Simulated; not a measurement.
## Formation energy of antiNiAs-structured EuO

The computed numbers are results of PBEsol, scalar-relativistic (collinear spin) in a plane-wave PAW code at 420 eV, 10×10×6 k-mesh, Gaussian smearing of 0.05 eV; PAW files: the program's generated set soft_2.

This is a trial structure; measured cells of the compound in the Crystallography Open Database are in space group Fm-3m (rock salt).

The structure is hexagonal, space group P6_3/mmc (No. 194). The conventional cell has a = 3.456 Å, b = 3.456 Å, c = 5.917 Å, α = 90.00°, β = 90.00°, γ = 120.00°. Eu (site symmetry -6m2) is surrounded by 6 O at 2.48 Å. O (site symmetry -3m) has 6 Eu at 2.48 Å as nearest neighbours. (Neighbours are counted to 15 % beyond the shortest distance.)

The elements were computed in their standard states (gases as isolated molecules) with the same datasets, cutoff and functional. The compound's run is ferromagnetic, with site spin moments Eu 6.53; O -0.07 μB. Absolute energies hang on the potentials; compare differences alone.

Energy of the relaxed cell (4 atoms, smearing extrapolated to zero): -18456.971 eV. Elements, in eV/atom: Eu -8664.407, O -558.283.

**Question.** What is the formation energy?

**Answer.** [-18456.971 − (2 × -8664.407 + 2 × -558.283)] / 4 = -2.90 eV/atom, or -280 kJ per mole of atoms.

The value is for 0 K, without zero-point energy and without any correction for the binding of gas molecules. Uncorrected semilocal values for oxides, chalcogenides and halides often miss by tenths of an eV an atom. A negative value shows stability against the elements alone, not against other compounds or structures.

Formal charges Eu²⁺, O²⁻ leave Eu²⁺ with an open 4f⁷ shell. Exchange should fill one spin channel of a half-filled shell and leave an insulator, so a metal points to the functional or the structure. The run still finds no gap: within 0.1 eV of the Fermi level the projected states are 92 % Eu 4f.

Without a U or exact exchange the f states pile up at the Fermi level, so the metal found here may be the functional's error. No spin–orbit coupling, a notable omission for heavy elements. Site moments are of spin, integrated over atomic spheres. No antiparallel order was tried.

Run time: the run behind this (4 atoms in its input, 2 SCF iterations) took 29 s (wall time) on 4 threads (processor not recorded). The program was a development build.
